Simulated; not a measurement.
Free-standing sheet of LaTeCl:

```
CELL_PARAMETERS angstrom
4.48407 0.00000 0.00000
-2.24204 3.88332 0.00000
0.00000 0.00000 32.00000
ATOMIC_POSITIONS crystal
La 0.00000 0.00000 0.49806
Te 0.33333 0.66667 0.55127
Cl 0.66667 0.33333 0.45067
```

Method: DFT PBE+D3(BJ), scalar-relativistic, plane waves, PAW. Plane waves to 420 eV, a k mesh through Γ of 9×9×1 on the computed 3-atom cell and Gaussian smearing (0.02 eV); no spin polarisation. No periodic images along c.

Without a field its gap is 2.36 eV.

Q: An external electric field is applied along +c with the atoms held. How do the gap, the energy and the largest force respond?

A: 
| field (V/Å) | gap | ΔE (meV/cell) | largest force (eV/Å) |
| --- | --- | --- | --- |
| -0.20 | 2.39 eV | -34.1 | 0.104 |
| +0.10 | 2.35 eV | 10.2 | 0.047 |
| +0.20 | 2.33 eV | 15.9 | 0.097 |
| +0.35 | 2.31 eV | 15.8 | 0.169 |

All gaps are read on the mesh alone.

Spin-orbit coupling is left out, which matters for the bands of heavy elements. Empty f levels come out too low without a Hubbard U and can form the conduction band's edge or flat bands above it. The sheet is a generated trial structure of the 1T type, which may not exist. An odd k mesh misses the midpoints of the zone's edges, so a slab's gap and band edges read on it can be off.

The energies follow ΔE = −p·F − ½·α·F² with |p| = 0.125 e·Å and α = 0.456 e·Å²/V a cell (6.6 Å³ as a polarisability volume), for clamped atoms.

Wall-clock times with 3 atoms in the input: PBE+D3(BJ) single point (4 runs), 15 to 16 s each; PBE+D3(BJ) cell relaxation, 21 s. They ran on 2 threads of Arm Neoverse V2. Launch command: `dft run input.yaml --threads 2 --pin off --max-ram 5632MiB --backend cpu --events-out ev --progress --plain --runs-dir out`. The times give a sense of scale, and aren't a controlled comparison. The hosts were shared with other jobs. The program was a development build.
